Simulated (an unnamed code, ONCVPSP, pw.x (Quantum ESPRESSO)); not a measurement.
From atom to crystal: ONCV potential for osmium

```json
{
  "Element": "osmium (Os)",
  "Generator": "ONCVPSP 4.0.1.1 (patched build)",
  "Type": "optimised norm-conserving Vanderbilt (ONCV)",
  "Functional": "PBE",
  "Relativity": "scalar-relativistic",
  "Frozen core": "[Kr] 4d10 4f14",
  "Valence charge": "16",
  "Reference configuration": "5s2 5p6 5d6 6s2",
  "Partial waves": "5s+6s: rc 1.70 bohr, ncon 4, nbas 8, qcut 5.7 1/bohr, 2 projectors; 5p: rc 1.75 bohr, ncon 4, nbas 8, qcut 8.4 1/bohr, 2 projectors, debl 2.3 Ha; 5d: rc 2.30 bohr, ncon 4, nbas 8, qcut 6.1 1/bohr, 2 projectors, debl 3.5 Ha",
  "Local potential": "polynomial inside 1.35 bohr (lpopt 1, dvloc0 0 Ha)",
  "Core correction": "Teter function, fcfact 5.75, rcfact 1.3"
}
```

Atomic tests: cutoffs needed: 19 Ha and 35 Ha (the cutoffs (Ha) at which the residual kinetic energy of the hardest occupied pseudo-wave falls to 1 and 0.1 mHa per electron); ghost test: no bound ghost flagged; no localised positive-energy state flagged; largest excitation error: -20 meV (all-electron minus pseudo) for 5s2 5p6 5d5 6s0, out of 4 test configurations.

Crystal test: diamond Os in pw.x 7.5, no spin, 8³ k-points, Fermi–Dirac smearing 0.01 Ry, cutoffs 80/320 Ry. The reference is all-electron LAPW (unnamed code) with the same functional, mesh and smearing; V0 and B0 come from Birch–Murnaghan fits to the pressures at five volumes. Errors are pseudo minus all-electron; Δ is the rms difference of the E(V) curves that follow from these fits, minima aligned, over ±6 % about the mean V0. Mesh and smearing are coarse, so the numbers serve the comparison and aren't converged zero-temperature values; the lattice is a test structure that the element need not adopt.

All-electron: a0 = 5.558 Å (V0 = 21.46 Å³/atom), B0 = 203.7 GPa.

Task: How far does the potential miss the all-electron equation of state?

Result: mean pressure error (GPa): -2.01; a0 (Å): 5.540; a0 error (%): -0.32; B0 error (%): +0.5; Δ (meV/atom): 9.4.

| V (Å³/atom) | P all-electron (GPa) | P pseudo (GPa) |
| --- | --- | --- |
| 20.307 | 12.77 | 10.32 |
| 20.842 | 6.37 | 4.16 |
| 21.376 | 0.80 | -1.19 |
| 21.910 | -4.04 | -5.83 |
| 22.445 | -8.25 | -9.88 |

Task: At the middle volume, how do free energy and pressure move when the wave cutoff is lowered (ecutrho kept at four times it)?

Result:

```
cutoff (Ry)  shift of F (meV/atom)  shift of P (GPa)
         36                 +228.1             -3.82
         48                  +41.6             -1.72
         64                   +3.1             -0.03
```

The run at the middle volume (29 k-points, 9 iterations) took about 50 s on one core of a shared host (Neoverse-V1, 64 threads, 503 GiB, load 14).
